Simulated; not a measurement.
Molecular dynamics on a 2×2×1 supercell (16 atoms) of BeCdO2 (ordering on wurtzite), relaxed with r2SCAN. Forces come from PBE in a PAW code: a Nosé-Hoover thermostat at fixed volume, 100 K, steps of 2 fs. Classical nuclei, no spin polarisation; a few dozen steps show the first response, not equilibrium. The structure comes from a prototype and may be hypothetical.

```yaml
crystal:
  lattice:
    - [6.1005954162, 1.0e-10, 0.0]
    - [-3.0502977082, 5.2832706086, 0.0]
    - [0.0, 0.0, 5.4421438912]
  atoms:
    - { symbol: Be, position: [0.1666666667, 0.3333333333, 0.0146124928] }
    - { symbol: Cd, position: [0.3333333333, 0.1666666667, 0.5216999833] }
    - { symbol: O, position: [0.1666666667, 0.3333333333, 0.2986104438] }
    - { symbol: O, position: [0.3333333333, 0.1666666667, 0.9150770801] }
    - { symbol: Be, position: [0.1666666667, 0.8333333333, 0.0146124928] }
    - { symbol: Cd, position: [0.3333333333, 0.6666666667, 0.5216999833] }
    - { symbol: O, position: [0.1666666667, 0.8333333333, 0.2986104438] }
    - { symbol: O, position: [0.3333333333, 0.6666666667, 0.9150770801] }
    - { symbol: Be, position: [0.6666666667, 0.3333333333, 0.0146124928] }
    - { symbol: Cd, position: [0.8333333333, 0.1666666667, 0.5216999833] }
    - { symbol: O, position: [0.6666666667, 0.3333333333, 0.2986104438] }
    - { symbol: O, position: [0.8333333333, 0.1666666667, 0.9150770801] }
    - { symbol: Be, position: [0.6666666667, 0.8333333333, 0.0146124928] }
    - { symbol: Cd, position: [0.8333333333, 0.6666666667, 0.5216999833] }
    - { symbol: O, position: [0.6666666667, 0.8333333333, 0.2986104438] }
    - { symbol: O, position: [0.8333333333, 0.6666666667, 0.9150770801] }
kpoints:
  mp_grid: { grid: [6, 6, 6] }
hamiltonian:
  xc: pbe
scf:
  occupations: { method: fermi_dirac, width: 0.02 }
md:
  ensemble: nvt_nose_hoover
  temperature: 100
  timestep: 2.0
  n_steps: 40
  initial_velocities: maxwell_boltzmann
  seed: 3656
```

Run as `dft run input.yaml --threads 4 --pin off --max-ram 3686MiB --backend cpu --events-out ev --progress --plain --runs-dir out`. It ended after 7.6 min on 4 threads of Arm Neoverse V1, with other jobs on the host, load about 0.9 per core; peak host memory 2.1 GiB.

```csv
step,t (fs),T (K),free energy F from step 0 (meV/atom),kinetic energy (meV/atom),largest force (eV/Å)
0,0,100,0.0,12.1,0.18
1,2,96,0.5,11.6,0.38
2,4,88,1.5,10.7,0.59
3,6,78,2.7,9.5,0.75
4,8,68,3.9,8.2,0.86
5,10,60,5.0,7.2,0.96
6,12,54,5.7,6.5,1.02
7,14,51,6.0,6.2,1.05
8,16,50,6.1,6.1,1.03
9,18,51,6.0,6.2,0.98
10,20,53,5.8,6.4,0.90
11,22,55,5.6,6.7,0.80
12,24,57,5.3,6.9,0.68
```

The temperature starts at 100 K, is lowest at step 8 (50 K, 16 fs) and ends at 57 K. The thermostat hasn't had time to restore it. The atoms start on their lattice sites with kinetic energy alone, so much of it first passes into potential energy. By the last step the atoms have moved 0.06 Å in the root mean square, the drift of the whole cell taken out, 0.12 Å at most. The job's limit cut the run after 12 of 40 steps.

Positions (Å) and forces (eV/Å) at step 12:
```
Be   0.010   1.644   0.062     0.076   0.137   0.206
Cd   1.529   0.907   2.815     0.216  -0.079   0.640
O    0.020   1.752   1.614    -0.393   0.004  -0.119
O    1.519   0.820   5.016    -0.131   0.114  -0.510
Be  -1.507   4.397   0.107    -0.010   0.077  -0.170
Cd   0.006   3.504   2.867     0.120   0.068   0.031
O   -1.498   4.409   1.657    -0.032  -0.190  -0.155
O    0.026   3.508   5.034    -0.042  -0.035  -0.609
Be   3.133   1.786   0.044    -0.095  -0.048   0.459
Cd   4.561   0.877   2.838     0.164  -0.043  -0.163
O    3.078   1.790   1.617    -0.029  -0.105  -0.416
O    4.566   0.883   4.961     0.151   0.101   0.195
Be   1.464   4.297   0.047     0.218   0.147   0.309
Cd   3.035   3.542   2.831     0.005   0.103   0.254
O    1.520   4.412   1.585    -0.086  -0.096   0.352
O    3.082   3.498   5.003    -0.131  -0.155  -0.303
```
